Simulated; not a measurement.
# ScS (rocksalt): exact exchange against the cheap answer (a further series)

Aim: see how the gap and pressure of ScS (rocksalt) move with the amount and range of exact exchange, and what each run costs.

Program: an electronic-structure code. Level of theory: DFT at several levels, plane waves, PAW. These are calculated values, not measurements.

1 further run of the same task is left out (it didn't finish). Runs told in other sessions of the task aren't counted.

## (1) Starting point

The structure is cubic, space group Fm-3m (No. 225). Conventional cell: a = 5.166 Å, b = 5.166 Å, c = 5.166 Å, α = 90.00°, β = 90.00°, γ = 90.00°. Around Sc (site symmetry m-3m) lie 6 S at 2.58 Å. S (site symmetry m-3m) has 6 Sc at 2.58 Å in its first shell of neighbours.

Coordinates:

```cif
data_structure
_symmetry_space_group_name_H-M 'Fm-3m'
_symmetry_Int_Tables_number 225
_cell_length_a 5.1660
_cell_length_b 5.1660
_cell_length_c 5.1660
_cell_angle_alpha 90.000
_cell_angle_beta 90.000
_cell_angle_gamma 90.000
_cell_volume 137.87
loop_
_atom_site_label
_atom_site_type_symbol
_atom_site_symmetry_multiplicity
_atom_site_Wyckoff_symbol
_atom_site_fract_x
_atom_site_fract_y
_atom_site_fract_z
_atom_site_occupancy
Sc1 Sc 4 b 0.50000 0.00000 0.00000 1
S1 S 4 a 0.00000 0.00000 0.00000 1
```

At PBE, an earlier run found 3.24 GPa for this cell of 17.233 Å³/atom (8×8×8 mesh), metallic. The cell is compressed at this level.

All runs below keep this geometry.

Levels to run, all on a 6×6×6 mesh: PBE0 form (fraction 0.5); r²SCAN50; PBE0 form (fraction 0.05). Hardware: 4 threads of Arm Neoverse V1, shared host.

An earlier series ran PBE on this mesh: volume 17.233 Å³/atom, pressure 3.14 GPa, a metal on this mesh.

## (2) PBE0 form (fraction 0.5)

Contents of input.yaml:

```yaml
crystal:
  lattice:
    - [0.0, 2.5830005352, 2.5830005352]
    - [2.5830005352, 0.0, 2.5830005352]
    - [2.5830005352, 2.5830005352, 0.0]
  atoms:
    - { symbol: Sc, position: [0.5, 0.5, 0.5] }
    - { symbol: S, position: [0.0, 0.0, 0.0] }
basis:
  ecutwfc: 420
  ecutrho_ratio: 4
kpoints:
  mp_grid: { grid: [6, 6, 6] }
hamiltonian:
  xc: { exchange: pbe, correlation: pbe, exx: { coeff: 0.5 } }
scf:
  occupations: { method: gaussian, width: 0.05 }
  n_extra_bands: 13
output:
  forces: true
  stress: true
  eigenvalues: true
  populations: true
  dos: { projected: true, de: 0.02 }
```

Command:

```bash
dft run input.yaml --threads 4 --pin off --max-ram 8192MiB --backend cpu --events-out ev --progress --plain --runs-dir out
```

What it wrote:

```text
Warning: output.stress: scf.convergence.dr2_threshold = 1e-7 eV (the SCF's general default) is looser than the 2e-10 eV advised for a printed stress (1e-10 eV for each atom of the cell: 2). What an SCF threshold leaves in a stress goes as its square root, and in the free energy as the threshold itself, and one threshold admits the most on a small cell: of the crystals measured, under no hybrid functional and no lock of the moments, on runs that ended without the residual-converged pass, on stresses that held no estimate of that error, the worst erred by over 100 MPa in a component at 1e-7 eV an atom and by under 5 at 1e-10. Set scf.convergence.dr2_threshold to 2e-10 eV or tighter. The threshold is an SCF's pass mark: one that does not reach it within its budget of iterations ends unconverged, or closes short of it on a stop that the run arms, and scf.convergence.dr2_threshold's page says what that costs each kind of run
Warning: output.stress: scf.exx.energy_threshold = 1e-6 eV is looser than the 2e-8 eV advised for a stress under a hybrid functional (1e-8 eV for each atom of the cell: 2). Every SCF of the exchange loop can meet its threshold on dr2 while the loop round them stops early: no threshold on dr2 bounds what that leaves in the stress. Set scf.exx.energy_threshold to 2e-8 eV or tighter. The threshold is the loop's pass mark: a loop that does not reach it within its budget of cycles ends unconverged, and scf.exx.energy_threshold's page has the law
Warning: RAYON_NUM_THREADS=4 ignored (pool sized by the plan → 4); use --threads N
scf.n_extra_bands = 13 over 9 filled bands (N_el = 17.0): the run solves 22 bands
Engine: dft, aarch64-unknown-linux-gnu
Pseudopotentials: kind: paw
Pseudopotential: Sc, paw, valence charge 11, recommended cutoff 420 eV (normal), Sc.paw
Pseudopotential: S, paw, valence charge 6, recommended cutoff 420 eV (normal), S.paw
Functional definition: unnamed
  parameter a_1 = 0.5
  exchange = (1 - a_1)*pbe_x + a_1*exact_x
  correlation = pbe_c
Crystal: 2 atoms, lattice volume = 34.467 Å³
Basis set: ecut = 420 eV, 645 PW (Γ), exchange–correlation on 50×50×50 points (8 copies of the dense FFT grid, shifted against one another)
Bands: 22, of which v1, the nominal top of the filled ones, is band 9 counted from 1 (8 counted from 0)
Symmetry: 48 space group operations
Space group: Fm-3m (ITA 225), of the structure as read, at distance tolerance 3.3e-5 Å
k-points: 16 of 216
Non-local potential: Sc, projectors of the file, l = 0: 3, l = 1: 2, l = 2: 3, l = 3: 1
Non-local potential: S, projectors of the file, l = 0: 2, l = 1: 2, l = 2: 2
PAW form: soft (Blöchl's): semilocal exchange-correlation on the pseudo side does not see the compensation charge
PAW frozen core: Sc, regenerated for the run's functional, and the local potential with it (the file was generated under x = pbe(κ = 0.804, μ = 0.2195149727645171), c = pbe(β = 0.06672455060314922))
PAW frozen core: S, regenerated for the run's functional, and the local potential with it (the file was generated under x = pbe(κ = 0.804, μ = 0.2195149727645171), c = pbe(β = 0.06672455060314922))
PAW one-centre angular grid: Sc, 590 points (default); XC on 64 Gauss nodes
PAW one-centre angular grid: S, 110 points (default); XC on 64 Gauss nodes
Initial density: superposition of atomic densities (neutral atoms: chi_scale 0, normalization atom), corrected by the library's trained network
Initial wavefunctions: pseudopotential atomic-orbital guess
Functional: x = pbe(κ = 0.804, μ = 0.2195149727645171), c = pbe(β = 0.06672455060314922), warm-up for x = 0.5 pbe(κ = 0.804, μ = 0.2195149727645171) + 0.5 exact, c = pbe(β = 0.06672455060314922)
SCF iter   1: F=—  HF=-3041.648972 eV  |F-HF|=—  |Δ(HF+E_count)|=         —  Δρ=1.24e-3  dr2=5.20e-4  ethr=1.77e-3  ⟨swp⟩=8.1  Hψ=1610  notcnv=0
preconditioner: auto → none  [insulator: Δε(μ)=0.257 eV  Ē_g=15.188 eV  σ=0.050 eV  W_gap=0.51  n_scr=8 (ndim 8)  ℏωp=19.0 eV  f_vac=0.000  D(μ)=1.73/eV (n_scr^D=14)]
SCF iter   2: F=—  HF=-3041.648348 eV  |F-HF|=—  |Δ(HF+E_count)|=   6.24e-4  Δρ=4.51e-4  dr2=6.20e-5  ethr=3.06e-6  ⟨swp⟩=3.7  Hψ=726  notcnv=0  defer=8
iter 3 solved again at ethr=8.12e-9 eV; its pass at ethr=3.65e-7 eV (dr2=1.38e-6 eV) is discarded
SCF iter   3: F=—  HF=-3041.648386 eV  |F-HF|=—  |Δ(HF+E_count)|=   3.84e-5  Δρ=9.25e-5  dr2=1.38e-6  ethr=8.12e-9  ⟨swp⟩=3.1  Hψ=1099  notcnv=0  defer=1
SCF iter   4: F=—  HF=-3041.648392 eV  |F-HF|=—  |Δ(HF+E_count)|=   6.34e-6  Δρ=7.60e-6  dr2=7.42e-9  ethr=8.12e-9  ⟨swp⟩=3.0  Hψ=571  notcnv=0
SCF iter   5: F=-3041.648392 eV  HF=-3041.648392 eV  |F-HF|=2.71e-10  |Δ(HF+E_count)|=   1.73e-8  Δρ=1.02e-6  dr2=1.41e-10  ethr=4.36e-11  ⟨swp⟩=3.4  Hψ=607  notcnv=0
SCF 1 converged in 5 iterations: F = -3041.648392 eV  dr2 = 1.41e-10
Initial density: handed on by an earlier stage of this run
Initial wavefunctions: those handed on with the density
Functional: x = 0.5 pbe(κ = 0.804, μ = 0.2195149727645171) + 0.5 exact, c = pbe(β = 0.06672455060314922)
Frozen-core exchange: fock
iter 1 solved again at ethr=1.40e-3 eV; its pass at ethr=1.00e-1 eV (dr2=2.39e-1 eV) is discarded
SCF iter   1: F=—  HF=-3044.318396 eV  |F-HF|=—  |Δ(HF+E_count)|=         —  Δρ=2.20e-2  dr2=2.72e-1  ethr=1.40e-3  ⟨swp⟩=3.9  Hψ=1613  notcnv=0
preconditioner: auto → none  [insulator: Δε(μ)=0.586 eV  Ē_g=17.960 eV  σ=0.050 eV  W_gap=0.75  n_scr=8 (ndim 8)  ℏωp=16.7 eV  f_vac=0.000  D(μ)=0.67/eV (n_scr^D=0)]
SCF iter   2: F=—  HF=-3044.208636 eV  |F-HF|=—  |Δ(HF+E_count)|=   1.10e-1  Δρ=5.27e-3  dr2=2.02e-2  ethr=1.40e-3  ⟨swp⟩=3.1  Hψ=905  notcnv=0
SCF iter   3: F=—  HF=-3044.204644 eV  |F-HF|=—  |Δ(HF+E_count)|=   3.99e-3  Δρ=1.75e-3  dr2=1.34e-2  ethr=5.06e-5  ⟨swp⟩=2.6  Hψ=716  notcnv=0
[... 3 lines left out ...]
SCF 2 converged in 6 iterations: F = -3044.204181 eV  dr2 = 1.30e-8
hybrid outer 1: dexx = +4.901e-2 eV, tail = 3.21e-2 eV
Frozen-core exchange: fock
[... 1 line left out ...]
preconditioner: auto → none  [insulator: Δε(μ)=0.840 eV  Ē_g=17.764 eV  σ=0.050 eV  W_gap=0.75  n_scr=8 (ndim 8)  ℏωp=16.7 eV  f_vac=0.000  D(μ)=0.67/eV (n_scr^D=0)]
[... 2 lines left out ...]
SCF iter   4: F=—  HF=-3044.262172 eV  |F-HF|=—  |Δ(HF+E_count)|=   5.82e-8  Δρ=1.29e-5  dr2=1.08e-8  ethr=1.02e-9  ⟨swp⟩=3.9  Hψ=838  notcnv=0  defer=2
SCF iter   5: F=-3044.262172 eV  HF=-3044.262172 eV  |F-HF|=2.18e-11  |Δ(HF+E_count)|=   2.22e-9  Δρ=5.22e-7  dr2=3.71e-11  ethr=6.35e-11  ⟨swp⟩=3.1  Hψ=694  notcnv=0  defer=1
SCF 3 converged in 5 iterations: F = -3044.262172 eV  dr2 = 3.71e-11
  Residual-converged pass: ⟨swp⟩=2.9  Hψ=526  notcnv=0  max |occ|·‖R‖ = 2.4e-6 eV (tolerance 2.4e-6 eV)  dr2=4.24e-11  dr2_onsite=1.24e-11  max |Δocc| = 1.0e-120
hybrid outer 2: dexx = +1.927e-3 eV, tail = 1.39e-3 eV, Δε = 2.12e-1 eV (about 6.50e-2 eV left of the loop's levels)
Frozen-core exchange: fock
SCF iter   1: F=—  HF=-3044.264617 eV  |F-HF|=—  |Δ(HF+E_count)|=         —  Δρ=5.47e-4  dr2=2.33e-4  ethr=4.08e-5  ⟨swp⟩=3.1  Hψ=723  notcnv=0
preconditioner: auto → none  [insulator: Δε(μ)=0.834 eV  Ē_g=17.737 eV  σ=0.050 eV  W_gap=0.75  n_scr=8 (ndim 8)  ℏωp=16.7 eV  f_vac=0.000  D(μ)=0.67/eV (n_scr^D=0)]
SCF iter   2: F=—  HF=-3044.264531 eV  |F-HF|=—  |Δ(HF+E_count)|=   8.56e-5  Δρ=1.98e-5  dr2=3.23e-5  ethr=1.06e-6  ⟨swp⟩=2.0  Hψ=491  notcnv=0
SCF iter   3: F=-3044.264653 eV  HF=-3044.264659 eV  |F-HF|=6.53e-6  |Δ(HF+E_count)|=   1.28e-4  Δρ=1.19e-4  dr2=1.05e-5  ethr=3.66e-10  ⟨swp⟩=4.9  Hψ=1229  notcnv=0  defer=1
SCF 4 stopped early in 3 iterations: F = -3044.264653 eV  dr2 = 1.05e-5
hybrid outer 3: dexx = +1.621e-4 eV, tail = 6.57e-5 eV, Δε = 2.41e-2 eV (about 3.85e-3 eV left of the loop's levels)
Frozen-core exchange: fock
SCF iter   1: F=—  HF=-3044.264279 eV  |F-HF|=—  |Δ(HF+E_count)|=         —  Δρ=4.89e-5  dr2=2.30e-5  ethr=6.48e-7  ⟨swp⟩=3.6  Hψ=732  notcnv=0
preconditioner: auto → none  [insulator: Δε(μ)=0.834 eV  Ē_g=17.731 eV  σ=0.050 eV  W_gap=0.75  n_scr=8 (ndim 8)  ℏωp=16.7 eV  f_vac=0.000  D(μ)=0.67/eV (n_scr^D=0)]
SCF iter   2: F=—  HF=-3044.264279 eV  |F-HF|=—  |Δ(HF+E_count)|=   6.59e-7  Δρ=6.35e-6  dr2=2.18e-5  ethr=7.99e-9  ⟨swp⟩=2.2  Hψ=495  notcnv=0
SCF iter   3: F=—  HF=-3044.264660 eV  |F-HF|=—  |Δ(HF+E_count)|=   3.82e-4  Δρ=1.55e-5  dr2=2.78e-7  ethr=3.48e-11  ⟨swp⟩=4.5  Hψ=1107  notcnv=0  defer=2
SCF iter   4: F=—  HF=-3044.264660 eV  |F-HF|=—  |Δ(HF+E_count)|=   5.38e-8  Δρ=1.50e-6  dr2=1.58e-7  ethr=3.48e-11  ⟨swp⟩=3.5  Hψ=658  notcnv=0
SCF iter   5: F=-3044.264662 eV  HF=-3044.264662 eV  |F-HF|=2.78e-9  |Δ(HF+E_count)|=   1.30e-6  Δρ=3.14e-6  dr2=7.69e-9  ethr=1.99e-12  ⟨swp⟩=4.9  Hψ=821  notcnv=0  defer=2
SCF 5 converged in 5 iterations: F = -3044.264662 eV  dr2 = 7.69e-9
  Residual-converged pass: ⟨swp⟩=2.0  Hψ=411  notcnv=0  max |occ|·‖R‖ = 2.4e-6 eV (tolerance 2.4e-6 eV)  dr2=7.68e-9  dr2_onsite=2.23e-10  max |Δocc| = 6.1e-124
hybrid outer 4: dexx = +4.078e-7 eV, tail = 1.71e-8 eV, Δε = 6.05e-3 eV (about 4.44e-4 eV left of the loop's levels)
hybrid SCF converged: 4 outer / 19 inner (+5 warm-up), last move |dexx| = 4.08e-7 eV, tail = 1.71e-8 eV
Stability not checked: this state was not tested for a lower state beside it, because the functional holds exact exchange (a hybrid, or Hartree-Fock), whose exchange loop this test does not read (fock_operator; see scf.lower_state_search)
Free energy (F): -3044.264662 eV
Frozen-core exchange: fock
Harris-Foulkes:  -3044.264662 eV  (|F-HF|=2.78e-9)
Internal energy: -3044.263829 eV  (E = F + TS)
E sigma→0 (E₀):  -3044.264245 eV
Entropy (-TS):   -0.000832 eV (-0.416 meV/atom)
Fermi energy:    13.263174 eV
--- Per-component energies (eV) ---
  E_band       = -205.061407
  E_kinetic    = 372.745403
  E_local      = -843.112769  (includes V_loc(G=0)·N_el)
  E_nonlocal   = 105.683711
  E_hartree    = 286.459822
  E_xc         = -111.410732
  E_vxc        = -120.943044  (∫ρ·V_xc dr)
  E_exx        = -104.544009  (= α·E_x^exact, valence–valence)
  E_paw        = -1545.918545  (= ΣΔE_a)
  E_vpaw       = -83.264988  (= ΣTr[D̂ρ^β])
  E_aug_tail   = 0.000012  (compensation charges beyond the density's cutoff)
  E_ewald      = -1203.688703
  E_core_change = -0.478020  (= ΣΔE_core)
  E_smearing   = -0.000832  (= −TS)
  E_closure    = 0.000000  (closes the sum)
  Σ components = -3044.264662   (vs F -3044.264662, Δ=0.00e0)
--- Forces (eV/Å), atoms counted from 1 ---
  atom   1  Sc     0.00000000    -0.00000000     0.00000000
  atom   2  S     -0.00000000     0.00000000     0.00000000
  max |Σ_I F_I| component: 3.33e-29 eV/Å
--- Stress (GPa, compression-positive) ---
       -0.919476       0.000000       0.000000
       -0.000000      -0.919476      -0.000000
       -0.000000       0.000000      -0.919476
  P = ⅓ Tr σ = -0.9195 GPa (-9.195 kbar)
--- Band table (eV; the first three rows and the last of 16) ---
  k-point 0: bands = ["-47.3777", "-22.8040", "-22.8040", "-22.8040", "-7.7792", "7.6287", "7.6287", "7.6287", "12.6309", "12.6309", "12.6309", "14.7106", "14.7106", "16.9074", "22.7389", "26.0223", "26.0223", "26.0223", "30.0033", "30.0033", "30.8524", "30.8524"]
  k-point 1: bands = ["-47.3715", "-22.8697", "-22.8069", "-22.8069", "-7.4047", "5.7350", "6.7995", "6.7995", "13.2393", "14.0734", "14.0734", "15.9653", "15.9653", "18.3638", "22.9854", "25.1233", "25.1233", "25.9406", "27.9010", "27.9010", "31.5773", "33.8603"]
  k-point 2: bands = ["-47.3608", "-23.0025", "-22.8163", "-22.8163", "-6.5377", "3.0765", "5.6617", "5.6617", "14.6950", "15.6087", "15.6087", "18.4131", "18.4131", "18.7532", "22.5561", "22.5561", "23.6881", "27.0559", "27.0559", "28.3683", "33.3635", "34.5334"]
  k-point 15: bands = ["-47.3467", "-22.9844", "-22.9195", "-22.8865", "-6.1333", "3.5488", "4.6769", "4.9222", "11.9561", "16.4652", "16.5660", "17.5125", "17.6428", "20.2491", "22.9192", "23.2632", "25.3137", "27.9197", "28.6696", "29.0744", "32.0556", "35.2020"]
--- Löwdin populations: 2 sites ---
  site symbol       q [e]
     0     Sc     10.3118
     1      S      6.5289
  spilling = 0.009369 (of n_electrons = 17.000000)
```

Wall time 12 s (4 threads of Arm Neoverse V1, shared host); peak memory 1.1 GiB.

This gives: volume 17.233 Å³/atom, pressure -0.92 GPa, no gap.

Counts of states by energy window, in eV from the Fermi level:

| from | to | total | Sc 3d | S 3p |
| --- | --- | --- | --- | --- |
| -7 | -6 | 0.35 | 0.04 | 0.31 |
| -6 | -5 | 0.01 | 0.00 | 0.01 |
| -5 | -4 | 0.00 | 0.00 | 0.00 |
| -4 | -3 | 0.04 | 0.03 | 0.00 |
| -3 | -2 | 0.17 | 0.14 | 0.01 |
| -2 | -1 | 0.28 | 0.23 | 0.02 |
| -1 | 0 | 0.42 | 0.34 | 0.03 |
| 0 | 1 | 0.55 | 0.43 | 0.04 |
| 1 | 2 | 0.86 | 0.68 | 0.04 |
| 2 | 3 | 1.58 | 1.33 | 0.06 |
| 3 | 4 | 2.81 | 2.39 | 0.14 |
| 4 | 5 | 2.50 | 1.69 | 0.17 |
| 5 | 6 | 1.02 | 0.45 | 0.10 |

Below -7 eV the file holds 4.7 more states, down to its end at -10 eV.

The projection uses the shells of the potentials' files: it has no valence p orbitals on Sc, so such weight is missing from the shares.

[end of part 1 of 3]
